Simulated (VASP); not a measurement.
## A VASP 6.6.1 single-point calculation on BAs

INCAR

```
IBRION = -1
EDIFF = 1E-7
LWAVE = .FALSE.
ENCUT = 520
LDAUU = 4 4 4
GGA = PE
LREAL = .FALSE.
ISIF = 2
NSW = 0
NELM = 73
LDAU = .TRUE.
LDAUTYPE = 2
LASPH = .TRUE.
NBANDS = 11
LCHARG = .FALSE.
ISMEAR = -1
SIGMA = 0.02
LDAUL = 2 2 2
PREC = Accurate
```

KPOINTS

```
KPOINTS created by Atomic Simulation Environment
0
Gamma
10 10 10
0 0 0
```

POSCAR

```
B  As
 1.0000000000000000
     0.0422563277000000    2.4341239313999998    2.4341239313999998
     2.4341239313999998    0.0422563277000000    2.4341239313999998
     2.4341239313999998    2.4341239313999998    0.0422563277000000
 B   As
   1   1
Cartesian
  0.0026891203378768  0.0026891203378768  0.0026891203378768
  1.2249369272871229  1.2249369272871229  1.2249369272871229
```

The recommended PBE PAW datasets give the neutral cell 8 valence electrons.

Command

```
mpirun -np 1 vasp_std
```

OSZICAR

```
N       E                     dE             d eps       ncg     rms          rms(c)
DAV:   1     0.123198106034E+02    0.12320E+02   -0.37654E+03  2552   0.639E+02
DAV:   2    -0.110977667401E+02   -0.23418E+02   -0.22254E+02  3384   0.104E+02
DAV:   3    -0.118052524827E+02   -0.70749E+00   -0.70571E+00  3138   0.167E+01
DAV:   4    -0.118072060267E+02   -0.19535E-02   -0.19535E-02  2804   0.986E-01
DAV:   5    -0.118072090437E+02   -0.30170E-05   -0.30168E-05  3022   0.415E-02    0.467E+00
DAV:   6    -0.113008357510E+02    0.50637E+00   -0.14648E+00  2684   0.482E+00    0.228E+00
DAV:   7    -0.112508415700E+02    0.49994E-01   -0.16006E-01  3013   0.199E+00    0.957E-01
DAV:   8    -0.112447705312E+02    0.60710E-02   -0.18945E-02  2978   0.777E-01    0.948E-02
DAV:   9    -0.112450857242E+02   -0.31519E-03   -0.75922E-04  2843   0.157E-01    0.549E-02
DAV:  10    -0.112452407411E+02   -0.15502E-03   -0.18905E-04  2654   0.847E-02    0.114E-02
DAV:  11    -0.112452464463E+02   -0.57052E-05   -0.52295E-06  3172   0.156E-02    0.929E-03
DAV:  12    -0.112452469720E+02   -0.52566E-06   -0.23883E-06  2648   0.910E-03    0.251E-03
DAV:  13    -0.112452470198E+02   -0.47776E-07   -0.68792E-08  2605   0.173E-03
   1 F= -.11245247E+02 E0= -.11245247E+02  d E =-.155631E-11
```

It converged. Results: gap between bands v and c on the k mesh 1.21 eV; least direct gap on the k mesh 2.83 eV; pressure 1.3 GPa; largest force 0.04 eV/Å. Band v is the last that the valence electrons fill when counted band by band, and c is the next.

Question: What is wrong with this input?

Answer: Wrong count of Hubbard values. On sound settings PBE gives a gap of 1.13 eV on its mesh and a pressure of -0.7 GPa for the intended cell. This run's energy (σ→0) differs from it by 78 meV an atom.

Run time: the VASP run behind this (2 atoms in its input) took 37 s (wall time) on one MPI rank of Intel Xeon Platinum 8488C. The host was shared with other jobs, which can slow a run.
